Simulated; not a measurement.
# ZrCu (CsCl-type structure)

Computed with an electronic-structure code (plane waves, PAW, 420 eV cutoff): PBE, scalar-relativistic, no spin polarisation, 10×10×10 k-mesh, Gaussian smearing of 0.05 eV; PAW files: the program's generated set soft_2.

```yaml
crystal:
  lattice:
    - [3.27054, 0.00000, 0.00000]
    - [0.00000, 3.27054, 0.00000]
    - [0.00000, 0.00000, 3.27054]
  atoms:
    - { symbol: Zr, position: [0.00000, 0.00000, 0.00000] }
    - { symbol: Cu, position: [0.50000, 0.50000, 0.50000] }
```

This is a trial structure made by placing the elements on a prototype's sites, so it needn't be the stable form.

The geometry was relaxed with PBE and stays fixed; the gap of the first row includes a band path, the others are on their meshes. A negative pressure means that the level wants a smaller cell.

| level | k-mesh | gap (eV) | P (GPa) | rough cost (core-min) |
| --- | --- | --- | --- | --- |
| PBE | 10×10×10 | metal | 0.0 | – |
| LDA | 10×10×10 | metal | -8.8 | 0.05 |
| PBE with spin–orbit coupling | 10×10×10 | metal | 0.0 | 0.4 |
| PBEsol | 10×10×10 | metal | -5.1 | 0.05 |

Task: What do the gap and the pressure become under r²SCAN (10×10×10, 500 eV)?

Result: Gap zero (metallic), pressure -1.8 GPa; cost of the order of 7 core-seconds.

**Reading the ladder.**

To first order a pressure P at this geometry moves the equilibrium volume by ΔV/V ≈ P/B0, with B0 = 119 GPa from PBE's equation of state: r²SCAN −1.85/118.6 = −1.6 %, about 17.2 Å³/atom; PBEsol −5.10/118.6 = −4.3 %, about 16.7 Å³/atom; LDA −8.80/118.6 = −7.4 %, about 16.2 Å³/atom (from 17.49). These are estimates, not relaxations, and those over 6 % overshoot where the cell shrinks, since it stiffens.

The pressures rise from LDA over PBEsol to PBE. The gradient terms favour an uneven density and so weaken the binding; PBEsol's are smaller than PBE's, and LDA has none.

Pressures are a third of the stress tensor's trace; costs are rough, on shared cores (Arm Neoverse V1).
